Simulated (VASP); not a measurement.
# Ti: energy along a vibration (SMASS = -2)

Ti, Cmcm (no. 63), 2 atoms in the cell. PBE, energy along a line of displacements; PAW potentials Ti (PBE set).

Mode: transverse mode at X; Step along the mode (Å): 0.02.

## Input

INCAR:
```
ALGO = Normal
EDIFF = 1E-7
ENCUT = 300
GGA = PE
IBRION = 0
ISMEAR = 1
ISYM = 0
KPAR = 2
LASPH = T
LCHARG = F
LREAL = F
LWAVE = F
NELMIN = 4
NSW = 9
POTIM = 1
PREC = Accurate
SIGMA = 0.1
SMASS = -2
```

KPOINTS:
```
Automatic mesh
0
Gamma
  13 13 10
  0 0 0
```

POSCAR:
```
Ti
1.0
    2.0300000000      2.0300000000      0.0000000000
   -2.0300000000      2.0300000000      0.0000000000
    0.0000000000      0.0000000000      4.0600000000
Ti
2
Direct
   -0.0098522167      0.0098522167      0.0000000000
    0.5098522167      0.4901477833      0.5000000000

    0.0100000000   0.0000000000   0.0000000000
   -0.0100000000   0.0000000000   0.0000000000
```

Commands:
```
cat potpaw_PBE.64/Ti/POTCAR > POTCAR
mpirun -np 2 vasp_std > vasp.out
```

## Result

- Harmonic frequency (THz, negative if unstable): 5.12
- Force constant (eV/Å²): 2.57
- Cubic term (eV/Å³): 0.0
- Quartic term (eV/Å⁴): 3

Energy along the mode:

| Displacement (Å) | Energy (meV) |
|---|---|
| -0.080 | 8.314 |
| -0.060 | 4.651 |
| -0.040 | 2.059 |
| -0.020 | 0.513 |
| 0.000 | 0.000 |
| 0.020 | 0.513 |
| 0.040 | 2.059 |
| 0.060 | 4.651 |
| 0.080 | 8.314 |

OSZICAR:
```
N       E                     dE             d eps       ncg     rms          rms(c)
DAV:   1     0.560206173236E+01    0.56021E+01   -0.23942E+03 13536   0.569E+02
DAV:   2    -0.164584701384E+02   -0.22061E+02   -0.21569E+02 14936   0.107E+02
DAV:   3    -0.174003379830E+02   -0.94187E+00   -0.89666E+00 22408   0.235E+01
DAV:   4    -0.174063604878E+02   -0.60225E-02   -0.60016E-02 15600   0.163E+00
DAV:   5    -0.174063909228E+02   -0.30435E-04   -0.30435E-04 20216   0.571E-02    0.159E+01
DAV:   6    -0.156525975236E+02    0.17538E+01   -0.36924E+00 13944   0.221E+01    0.469E+00
DAV:   7    -0.154163628773E+02    0.23623E+00   -0.10318E+00 14400   0.109E+01    0.553E-01
DAV:   8    -0.154040110288E+02    0.12352E-01   -0.19116E-02 18280   0.163E+00    0.252E-01
DAV:   9    -0.154017862656E+02    0.22248E-02   -0.37773E-03 17592   0.401E-01    0.446E-02
DAV:  10    -0.154017346534E+02    0.51612E-04   -0.83591E-05 18376   0.103E-01    0.137E-02
DAV:  11    -0.154017275500E+02    0.71034E-05   -0.18252E-05 22648   0.352E-02    0.798E-03
DAV:  12    -0.154017240847E+02    0.34653E-05   -0.69384E-06 22424   0.199E-02    0.164E-03
[... left out ...]
      7 T=  3839. E= -.14911738E+02 F= -.15407979E+02 E0= -.15408467E+02  EK= 0.49624E+00 SP= 0.00E+00 SK= 0.00E+00
      8 T=  3839. E= -.14909145E+02 F= -.15405387E+02 E0= -.15405856E+02  EK= 0.49624E+00 SP= 0.00E+00 SK= 0.00E+00
[... last step whole ...]
       N       E                     dE             d eps       ncg     rms          rms(c)
DAV:   1    -0.154017246196E+02    0.36619E-02   -0.13689E-02 15120   0.443E-01    0.481E-04
DAV:   2    -0.154017234098E+02    0.12098E-05   -0.12760E-06 15224   0.642E-03    0.443E-04
DAV:   3    -0.154017234077E+02    0.20960E-08   -0.19324E-08  8976   0.110E-03    0.308E-04
DAV:   4    -0.154017234054E+02    0.22281E-08   -0.21539E-09  7296   0.457E-04
      9 T=  3839. E= -.14905482E+02 F= -.15401723E+02 E0= -.15402176E+02  EK= 0.49624E+00 SP= 0.00E+00 SK= 0.00E+00
```

Limits: NELMIN = 4 forces that many electronic steps, so a loose EDIFF looks better here than it is.

VASP 6.6.1 took 78 s on 2 cores (Intel Xeon Platinum 8259CL @ 2.50GHz (Skylake/Cascade Lake)), a shared host.
